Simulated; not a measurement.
Two states of KCuF3

```
Cu F K
1.0
     0.00000    4.14420    4.14420
     4.14420    0.00000    4.14420
     4.14420    4.14420    0.00000
Cu F K
2 6 2
Direct
  0.00000 0.00000 0.00000
  0.50000 0.50000 0.50000
  0.75000 0.25000 0.25000
  0.25000 0.75000 0.75000
  0.25000 0.75000 0.25000
  0.75000 0.25000 0.75000
  0.25000 0.25000 0.75000
  0.75000 0.75000 0.25000
  0.25000 0.25000 0.25000
  0.75000 0.75000 0.75000
```

Method: PBE, with U_eff = 3.76 eV on Cu d (all-electron-ortho-atomic projectors); PAW, plane waves to 420 eV, 5×5×5 Γ-centred mesh, gaussian occupations (width 0.0546 eV), atoms fixed.

State A: Cu1 up, Cu2 down (collinear spin). State B: Cu1 up, Cu2 up (collinear spin).

Compare the two self-consistent states.

They are level within 1 meV an atom.

```csv
state,free energy (meV/atom),largest moment in a small sphere (μB),net moment (μB/cell),gap on mesh (eV),pressure (GPa),largest force (eV/Å)
A,0.0,0.72,0.00,0.79,-2.1,1.12
B,0.7,0.78,2.00,0.55,-2.1,1.03
```

Origin: a known structure type with other elements, at an estimated volume, so it need not be a known compound. Caveats: the state breaks the symmetry of the cell; an odd or shifted mesh can miss the band edges, so this level's true gap may be smaller.

Of two timed runs behind this (inputs of 10 atoms), the shorter took 1.7 min of wall time and the longer 2.2 min, on 2 threads (processor not recorded). The program was a development build.
